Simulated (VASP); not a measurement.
# TbN (Fm-3m) in VASP: single point with PBEsol

Aim: the single point of TbN with PBEsol.

Program: VASP 6.6.1. These are calculated values, not measurements. Logs are shortened: lines on timing, memory, paths and dates and some standing lists are left out, and cuts for length are marked.

## 1. Starting point

Symmetry: Fm-3m, No. 225, cubic system. Conventional cell: a = 4.933 Å, b = 4.933 Å, c = 4.933 Å, α = 90.00°, β = 90.00°, γ = 90.00°. Tb (site symmetry m-3m) has 6 N at 2.47 Å as nearest neighbours. Around N (site symmetry m-3m) lie 6 Tb at 2.47 Å.

The cell comes from a database or a generator and needn't be the stable form of this composition.

## 2. Single point, PBEsol, collinear spin, typed start

INCAR reads:

```
SYSTEM = TbN
ALGO = Normal
EDIFF = 1E-7
ENCUT = 520
GGA = PS
ISIF = 2
ISMEAR = 0
ISPIN = 2
LASPH = .TRUE.
LCHARG = .FALSE.
LMAXMIX = 6
LORBIT = 11
LREAL = .FALSE.
LWAVE = .FALSE.
MAGMOM = 6 0
NBANDS = 23
NELM = 150
PREC = Accurate
SIGMA = 0.05
```

KPOINTS reads:

```
k-points
0
G
  7 7 7
  0 0 0
```

POSCAR reads:

```
TbN
1.0
    0.0000000000      2.4665025100      2.4665025100
    2.4665025100      0.0000000000      2.4665025100
    2.4665025100      2.4665025100      0.0000000000
Tb N
1 1
Direct
    0.5000000000      0.5000000000      0.5000000000
    0.0000000000      0.0000000000      0.0000000000
```

Potentials or basis: VASP PAW PBE potentials, release 64 (Tb, N).

Launch:

```sh
$ cat potpaw_PBE.64/Tb/POTCAR potpaw_PBE.64/N/POTCAR > POTCAR
$ mpirun -np 1 vasp_std > vasp.out
```

OUTCAR:

```text
SYSTEM = TbN
   EDIFF = 1E-7
   ENCUT = 520
   GGA = PS
   ISIF = 2
   ISMEAR = 0
   ISPIN = 2
   LASPH = .TRUE.
   LORBIT = 11
   LREAL = .FALSE.
   NELM = 150
   PREC = Accurate

 ion  position               nearest neighbor table
   1  0.500  0.500  0.500-   2 2.47   2 2.47   2 2.47   2 2.47   2 2.47   2 2.47
   2  0.000  0.000  0.000-   1 2.47   1 2.47   1 2.47   1 2.47   1 2.47   1 2.47

  LATTYP: Found a face centered cubic cell.
 ALAT       =     4.9330050200

  Lattice vectors:

 A1 = (   0.0000000000,   2.4665025100,   2.4665025100)
 A2 = (   2.4665025100,   0.0000000000,   2.4665025100)
 A3 = (   2.4665025100,   2.4665025100,   0.0000000000)

Analysis of symmetry for initial positions (statically):
=====================================================================
 Subroutine PRICEL returns:
 Original cell was already a primitive cell.

 Routine SETGRP: Setting up the symmetry group for a
 face centered cubic supercell.

 Subroutine GETGRP returns: Found 48 space group operations
 (whereof 48 operations were pure point group operations)
 out of a pool of 48 trial point group operations.

The static configuration has the point symmetry O_h .

Analysis of symmetry for dynamics (positions and initial velocities):
=====================================================================
 Subroutine PRICEL returns:
 Original cell was already a primitive cell.

 Routine SETGRP: Setting up the symmetry group for a
 face centered cubic supercell.

 Subroutine GETGRP returns: Found 48 space group operations
 (whereof 48 operations were pure point group operations)
 out of a pool of 48 trial point group operations.

The dynamic configuration has the point symmetry O_h .

Analysis of structural, dynamic, and magnetic symmetry:
=====================================================================
 Subroutine PRICEL returns:
 Original cell was already a primitive cell.

 Routine SETGRP: Setting up the symmetry group for a
 face centered cubic supercell.

 Subroutine GETGRP returns: Found 48 space group operations
 (whereof 48 operations were pure point group operations)
 out of a pool of 48 trial point group operations.

The overall configuration has the point symmetry O_h .

 Subroutine INISYM returns: Found 48 space group operations
 (whereof 48 operations are pure point group operations),
 and found     1 'primitive' translations

----------------------------------------------------------------------------------------

                                     Primitive cell

  volume of cell :      30.0106

  direct lattice vectors                    reciprocal lattice vectors
     0.000000000  2.466502510  2.466502510    -0.202716193  0.202716193  0.202716193
     2.466502510  0.000000000  2.466502510     0.202716193 -0.202716193  0.202716193
     2.466502510  2.466502510  0.000000000     0.202716193  0.202716193 -0.202716193

  length of vectors
     3.488161301  3.488161301  3.488161301     0.351114747  0.351114747  0.351114747

  position of ions in fractional coordinates (direct lattice)
     0.500000000  0.500000000  0.500000000
     0.000000000  0.000000000  0.000000000

  ion indices of the primitive-cell ions
   primitive index   ion index
                 1           1
                 2           2

----------------------------------------------------------------------------------------

 KPOINTS: k-points

Automatic generation of k-mesh.
 Grid dimensions read from file:
 generate k-points for:    7    7    7

 Generating k-lattice:

  Cartesian coordinates                     Fractional coordinates (reciprocal lattice)
    -0.028959456  0.028959456  0.028959456     0.142857143  0.000000000  0.000000000
     0.028959456 -0.028959456  0.028959456     0.000000000  0.142857143  0.000000000
     0.028959456  0.028959456 -0.028959456     0.000000000  0.000000000  0.142857143

  Length of vectors
     0.050159250  0.050159250  0.050159250

  Shift w.r.t. Gamma in fractional coordinates (k-lattice)
     0.000000000  0.000000000  0.000000000

 Subroutine IBZKPT returns following result:
 ===========================================

 Found     20 irreducible k-points:

 Following reciprocal coordinates:
            Coordinates               Weight
  0.000000  0.000000  0.000000      1.000000
  0.142857  0.000000  0.000000      8.000000
  0.285714  0.000000  0.000000      8.000000
  0.428571  0.000000  0.000000      8.000000
  0.142857  0.142857  0.000000      6.000000
  0.285714  0.142857  0.000000     24.000000
[... 12 lines left out ...]
 -0.428571  0.428571  0.142857     24.000000
 -0.285714  0.428571  0.142857     24.000000
   k-points           NKPTS =     20   k-points in BZ     NKDIM =     20   number of bands    NBANDS=     23
   number of dos      NEDOS =    301   number of ions     NIONS =      2
   total plane-waves  NPLWV =  21952
   dimension x,y,z NGX =    28 NGY =   28 NGZ =   28
   dimension x,y,z NGXF=    56 NGYF=   56 NGZF=   56
   ions per type =               1   1
   NGX,Y,Z   is equivalent  to a cutoff of  13.34, 13.34, 13.34 a.u.
   NGXF,Y,Z  is equivalent  to a cutoff of  26.69, 26.69, 26.69 a.u.
 SYSTEM =  TbN
   PREC   = accura    normal or accurate (medium, high low for compatibility)
   ISTART =      0    job   : 0-new  1-cont  2-samecut
   ICHARG =      2    charge: 1-file 2-atom 10-const
   ISPIN  =      2    spin polarized calculation?
   LNONCOLLINEAR =      F non collinear calculations
   LSORBIT =      F    spin-orbit coupling
   LASPH  =      T    aspherical Exc in radial PAW
   ENCUT  =  520.0 eV  38.22 Ry    6.18 a.u.   6.49  6.49  6.49*2*pi/ulx,y,z
   NELM   =    150;   NELMIN=  2; NELMDL= -5     # of ELM steps
   EDIFF  = 0.1E-06   stopping-criterion for ELM
   LREAL  =      F    real-space projection
   EDIFFG = 0.1E-05   stopping-criterion for IOM
   NSW    =      0    number of steps for IOM
   IBRION =     -1    ionic relax: 0-MD 1-quasi-New 2-CG
   NFREE  =      0    steps in history (QN), initial steepest desc. (CG)
   ISIF   =      2    stress and relaxation
   ISYM   =      2    0-nonsym 1-usesym 2-fastsym
   POTIM  = 0.5000    time-step for ionic-motion
   TEBEG  =    0.0;   TEEND  =   0.0 temperature during run
   PSTRESS=    0.0 pullay stress
   NELECT =      24.0000    total number of electrons
   NUPDOWN=      -1.0000    fix difference up-down
   EMIN   =  10.00;   EMAX   =-10.00  energy-range for DOS
   EFERMI =   0.00;   METHOD = LEGACY
   ISMEAR =     0;   SIGMA  =   0.05  broadening in eV -4-tet -1-fermi 0-gaus
   EFERMI_NEDOS =   21; number of points for ismear=-14 and -15
   IALGO  =     38    algorithm
   IMIX   =      4    mixing-type and parameters
     AMIX     =   0.40;   BMIX     =  1.00
     AMIX_MAG =   1.60;   BMIX_MAG =  1.00
  volume/ion in A,a.u.               =      15.01       101.26
  Fermi-wavevector in a.u.,A,eV,Ry     =   1.519569  2.871569 31.417065  2.309089
  Thomas-Fermi vector in A             =   2.628537
   LORBIT       =     11    0 simple, 1 ext, 2 COOP (PROOUT), +10 PAW based schemes
   GGA     = PS    functional components
   LHFCALC =     F    Hartree Fock is set to
   AEXX    =    0.0000 exact exchange contribution
   IVDW    =     0    specifies the selected vdW correction
   LEPSILON=     F    determine dielectric tensor
   LRPA    =     F    only Hartree local field effects (RPA)
 spin polarized calculation
 Gauss-broadening in eV      SIGMA  =   0.05
  energy-cutoff  :      520.00
  volume of cell :       30.01
 maximum number of plane-waves:       869
 NGX is ok and might be reduce to    28
   NGX = 13   NGY = 13   NGZ = 13

 number of electron      24.0000001 magnetization       6.0364650

 Free energy of the ion-electron system (eV)
  ---------------------------------------------------
  ext. energy  EPLUGINS =         0.00000000
  ---------------------------------------------------
  free energy    TOTEN  =       -22.00640547 eV

  energy without entropy =      -22.00447653  energy(sigma->0) =      -22.00544100

 E-fermi :   4.2712     XC(G=0): -12.0036

 val. band max:        4.2630157158   @ k =  -0.2857   0.4286   0.1429
 cond. band min:       4.2809541521   @ k =  -0.4286   0.4286   0.0000
 fundamental gap:      0.0179384363
 Fermi energy:         4.2711818897

 spin component 1

 k-point     1 :       0.0000    0.0000    0.0000
  band No.  band energies     occupation
      1     -41.5244      1.00000
      2     -17.6155      1.00000
      3     -17.6155      1.00000
      4     -17.6155      1.00000
      5      -9.5000      1.00000
      6      -0.4410      1.00000
[... 15 lines left out ...]
     22      14.7781      0.00000
     23      28.0139      0.00000
[... 470 lines left out ...]
  band No.  band energies     occupation
      1     -41.4117      1.00000
      2     -18.2660      1.00000
      3     -18.2658      1.00000
      4     -17.9339      1.00000
      5      -8.5104      1.00000
      6      -0.3740      1.00000
[... 15 lines left out ...]
     22      16.8726      0.00000
     23      17.5454      0.00000
 Fermi energy:         4.2711818897

 spin component 2

 k-point     1 :       0.0000    0.0000    0.0000
  band No.  band energies     occupation
      1     -38.9170      1.00000
      2     -15.7087      1.00000
      3     -15.7087      1.00000
      4     -15.7087      1.00000
      5      -9.3647      1.00000
      6       2.6112      1.00000
[... 15 lines left out ...]
     22      14.9997      0.00000
     23      28.5844      0.00000
[... 471 lines left out ...]
      1     -38.7751      1.00000
      2     -16.5244      1.00000
      3     -16.5015      1.00000
      4     -16.1045      1.00000
      5      -8.3240      1.00000
      6       1.1003      1.00000
[... 15 lines left out ...]
     22      17.5199      0.00000
     23      18.2048      0.00000

------------------------ aborting loop because EDIFF is reached ----------------------------------------

  FORCE on cell =-STRESS in cart. coord.  units (eV):
  Direction    XX          YY          ZZ          XY          YZ          ZX
  --------------------------------------------------------------------------------------
  -------------------------------------------------------------------------------------
  Total       -1.6717661     -1.6717661     -1.6717661     -0.0000000     -0.0000000      0.0000000
  in kB      -89.2506571    -89.2506571    -89.2506571     -0.0000000     -0.0000000      0.0000000
  external PRESSURE =     -89.2506571 kB  Pullay stress =       0.0000000 kB

 VOLUME and BASIS-vectors are now :
 -----------------------------------------------------------------------------
  energy-cutoff  :      520.00
  volume of cell :       30.01
      direct lattice vectors                 reciprocal lattice vectors
     0.000000000  2.466502510  2.466502510    -0.202716193  0.202716193  0.202716193
     2.466502510  0.000000000  2.466502510     0.202716193 -0.202716193  0.202716193
     2.466502510  2.466502510  0.000000000     0.202716193  0.202716193 -0.202716193

 POSITION                                       TOTAL-FORCE (eV/Angst)
 -----------------------------------------------------------------------------------
      2.46650      2.46650      2.46650        -0.000000      0.000000      0.000000
      0.00000      0.00000      0.00000         0.000000     -0.000000     -0.000000
 -----------------------------------------------------------------------------------
    total drift:                                0.000000      0.000000      0.000000

  FREE ENERGIE OF THE ION-ELECTRON SYSTEM (eV)
  ---------------------------------------------------
  free  energy   TOTEN  =       -22.0064054735 eV

  energy  without entropy=      -22.0044765301  energy(sigma->0) =      -22.00544100

 total charge

# of ion       s       p       d       f       tot
--------------------------------------------------
    1        2.039   5.676   0.573   7.954  16.243
    2        1.243   2.369   0.000   0.000   3.612
--------------------------------------------------
tot          3.282   8.045   0.573   7.954  19.855

 magnetization (x)

# of ion       s       p       d       f       tot
--------------------------------------------------
    1       -0.004  -0.050   0.036   5.899   5.881
    2       -0.002   0.020   0.000   0.000   0.018
--------------------------------------------------
tot         -0.006  -0.030   0.036   5.899   5.899
```

Run time: 72 s. Hardware: 1 thread of Intel Xeon 6975P-C (Granite Rapids), shared host; peak memory 0.2 GiB.

Results:

| Item | Value |
| --- | --- |
| Free energy | -22.0064 eV |
| Pressure | -8.9 GPa |
| Band gap on the k mesh | none (metal or under the smearing width) |
| Net moment | 6.04 μB per cell |
| Site moments | Tb +5.88; N +0.02 μB |
| Valence electrons inside the program's atomic spheres | Tb 16.24; N 3.61 |

Levels at points of the mesh, in eV from the Fermi level:
Spin up:
| k point | band 13 | band 14 | band 15 | band 16 | band 17 | band 18 |
| --- | --- | --- | --- | --- | --- | --- |
| (0.00, 0.00, 0.00) | -0.47 | -0.47 | -0.47 | 2.14 | 2.14 | 2.14 |
Spin down:
```csv
k point,band 7,band 8,band 9,band 10,band 11,band 12
"(0.00, 0.00, 0.00)",-1.66,-1.66,-0.31,0.60,0.60,0.60
```

Caveat: the magnetic or orbital state may not be the lowest; the PAW data sets were made with another functional, which shifts forces and pressure a little; spin-orbit coupling is left out, which moves the levels of the heavy elements; without U or exact exchange the f levels are misplaced, which can shift volumes. The state reached can hang on the start; a lower one may exist.
